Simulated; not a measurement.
## Charge transition levels of Bi started on a Si site next to H started in the widest void in α-quartz SiO2

Supercell of 73 atoms (a = 9.902 Å, b = 9.902 Å, c = 10.886 Å, α = 90.00°, β = 90.00°, γ = 120.00°), the single k point (¼, ¼, ¼) without its symmetry partners, the program with PAW and plane waves, without spin–orbit coupling. Each charge state was relaxed with PBEsol; other functionals are single points on PBEsol atoms; where several starts ran, each row takes the lowest. The valence top and gap of the host come from its small cell on a dense mesh, with the band extrema sought between the mesh points, lined up by the mean potential. Energies hold the monopole and alignment terms (assumed dielectric constant 4.5) and put the Fermi level at the host's valence top.

PBEsol (host gap 5.72 eV):

```tsv
charge	energy less that of q = +1 (eV)	moment (μB)	nearest atoms to the placed atom or the middle of the vacant sites (Å)
+1	0.000	1.0	O 2.06, O 2.07, O 2.08, O 2.11
0	-0.199	0 (no spin)	O 2.10, O 2.10, O 2.14, O 2.41
```

(1) Where do the PBEsol transition levels lie? A level (q/q′) is [E(q′) − E(q)]/(q − q′).

HSE06 (host gap 7.67 eV):

```tsv
charge	energy less that of q = +1 (eV)	moment (μB)	nearest atoms to the placed atom or the middle of the vacant sites (Å)
+1	0.000	1.0	O 2.06, O 2.07, O 2.08, O 2.11
0	0.716	0 (no spin)	O 2.10, O 2.10, O 2.14, O 2.41
```

(2) Where do the HSE06 transition levels lie? A level (q/q′) is [E(q′) − E(q)]/(q − q′).

(3) By HSE06 the formation energies against the elements at the valence top are 5.69 eV (q = +1), 6.40 eV (q = 0). Which of these states is stable with the Fermi level 1.92 eV above the valence top?

A level within a few tenths of an eV of an edge may be shallow, or near the edge only because that functional's gap is too small. A cell of this size at one k point can't place a shallow carrier.

Each state relaxed from few starts and may have missed a lower structure; the structure can change with the charge, also beyond the atoms listed.

A level outside the gap means that one of its two charge states isn't stable for a Fermi level in the gap, in this cell.

Answers

(1) Among the charges computed, from the valence top: (+1/0) at -0.20 eV, below the gap.

(2) Among the charges computed, from the valence top: (+1/0) at 0.72 eV.

(3) E(q) + q·E_F gives 7.61 eV (q = +1), 6.40 eV (q = 0), so q = 0 (charges beyond the list could lie lower).

In HSE06 the (+1/0) level lies low in the gap, at 0.72 eV, so of the two charges computed the neutral one is favoured over nearly the whole gap. Electron counting suggests why: Bi(III) in place of Si(IV) lacks one electron, which hydrogen can supply by becoming a proton, probably bound to an oxygen. The listed distances rule out a normal Bi–H bond, which would be shorter than any of them. The neutral complex would then keep the Bi 6s lone pair, in line with three short Bi–O contacts and a weak one at 2.41 Å.

Ionisation draws that oxygen in to 2.11 Å, as expected if the electron leaves a Bi 6s–O 2p antibonding state, giving formally Bi(IV). The moment of 1.0 μB fits this but would equally fit a hole on oxygen. PBEsol doesn't establish a donor level in the gap, possibly because it places the oxygen valence states too high relative to the defect state. Whether the complex also traps electrons remains open without a negative charge state.

Wall times, where recorded: PBEsol single point (6 runs, 2 to 72 atoms), 1.5 to 27 s each on 7 to 8 threads, plus one NVIDIA GB300 GPU for 4 of the runs; HSE06 single point (8 runs, 2 to 73 atoms), 2.8 s to 23 min each on 2 to 8 threads, plus one NVIDIA GB300 or H100 GPU for 4 of the runs; PBEsol relaxation (2 runs, 73 atoms), 73 s to 5 min each on 2 to 8 threads, plus one NVIDIA H100 GPU for one of the runs. They ran on 2 to 8 threads of AMD EPYC 7R13 or Arm Neoverse V2 (where recorded), plus one NVIDIA GB300 or H100 GPU for 9 of the runs. Each time covers all that its run computed. Some machines were shared, and the program was a development build.
